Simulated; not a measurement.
# BeAs: competing structures

Theory: DFT PBE, scalar-relativistic, plane waves, PAW. Settings: cutoff 420 eV, Γ-centred meshes spaced at most about 0.3 Å⁻¹, and about 0.25 Å⁻¹ or finer for metals (2π included), Gaussian smearing. No spin polarisation.

Energies over the elements count from the elements' standard structures at the same level, with no fitted energy shifts.

These are static total energies at zero pressure. Larger cells and other orderings weren't all tried, so the list isn't exhaustive. Weakly bound directions are ill-defined at this level, which has no dispersion term (Pmmn, P4/nmm), and this can change margins and order among such cells. In F-43m, Fm-3m, Pm-3m an odd number of electrons in the primitive cell allows no gap without spin; a larger cell or a magnetic state could open one. The reference form of As is held partly by dispersion forces, which this level lacks.

Invented guesses were relaxed alike, and ends that match in structure were merged. ΔE counts from the first row. Coordination counts As atoms around Be (those within 1.25 times the shortest such distance or 1.15 times the sum of covalent radii; the shortest distance is added where it is long for a bond). The ends were matched against large subsets of the Crystallography Open Database and the Materials Project, so a missing match doesn't prove that a structure is unreported.

```
#                                                                          reached from                 type and space group  atoms  Å³/atom     coordination  ΔE (meV/atom)  gap on mesh (eV)  in databases                                                checks
1                                    a relaxed cell, shaken at random and relaxed again                        Pmmn (No. 59)      4     19.4             Be 4              0              0.00      no match  no imaginary mode at Γ (other wave vectors untested)
2                                                                    FeSe type (P4/nmm)                     P4/nmm (No. 129)      4     19.7             Be 4             36              0.00      no match                                                     -
3                                                       nickel arsenide type (P6_3/mmc)  nickel arsenide, P6_3/mmc (No. 194)      4     14.1             Be 6             71              0.00      no match                                                     -
4                                                              zinc blende type (F-43m)         zinc blende, F-43m (No. 216)      2     17.3             Be 4            113              0.00      no match                                                     -
5  close-packed anion layers stacked A, repeated with a shift to B, changed on relaxing           rock salt, Fm-3m (No. 225)      2     14.1             Be 6            188              0.00      no match                                                     -
6                                                         caesium chloride type (Pm-3m)    caesium chloride, Pm-3m (No. 221)      2     14.0  Be 8 from 2.6 Å            561              0.00      no match                                                     -
```

The lowest: Space group Pmmn (No. 59), orthorhombic, a = 2.852 Å, b = 3.610 Å, c = 7.557 Å. Around Be lie 4 As at 2.32–2.38 Å, 4 Be at 2.34 Å and 2 Be at 2.85 Å; As has 4 Be at 2.32–2.38 Å and 2 As at 2.85 Å. Its energy over the elements is +0.02 eV/atom. The formation energy is too near zero to say whether this cell lies below the elements. An observed structure of this formula, if there is one, may be missing.

```cif
data_structure
_symmetry_space_group_name_H-M 'Pmmn:1'
_symmetry_Int_Tables_number 59
_cell_length_a 2.8521
_cell_length_b 3.6095
_cell_length_c 7.5565
_cell_angle_alpha 90.000
_cell_angle_beta 90.000
_cell_angle_gamma 90.000
_cell_volume 77.79
loop_
_atom_site_label
_atom_site_type_symbol
_atom_site_symmetry_multiplicity
_atom_site_Wyckoff_symbol
_atom_site_fract_x
_atom_site_fract_y
_atom_site_fract_z
_atom_site_occupancy
Be1 Be 2 a 0.00000 0.00000 0.97052 1
As1 As 2 b 0.50000 0.00000 0.22233 1
```

The second: Space group P4/nmm (No. 129), tetragonal, a = 3.228 Å, c = 7.575 Å. Be has 4 Be at 2.28 Å and 4 As at 2.32 Å; around As lie 4 Be at 2.32 Å. Counting As atoms around Be, the first and the second both have Be 4. Shaken at random and relaxed again, row 2 falls into row 1, 36 meV/atom lower, so it is a saddle point or a shallow minimum. Cells without such a test can be saddle points.

```
Be As
1.0
     3.22819    0.00000    0.00000
     0.00000    3.22819    0.00000
     0.00000    0.00000    7.57537
Be As
2 2
Direct
  0.00000 0.00000 0.00000
  0.50000 0.50000 0.00000
  0.00000 0.50000 0.22089
  0.50000 0.00000 0.77911
```

Some structure types and database cells were kept out of the candidates from the start, so a known form may be missing.
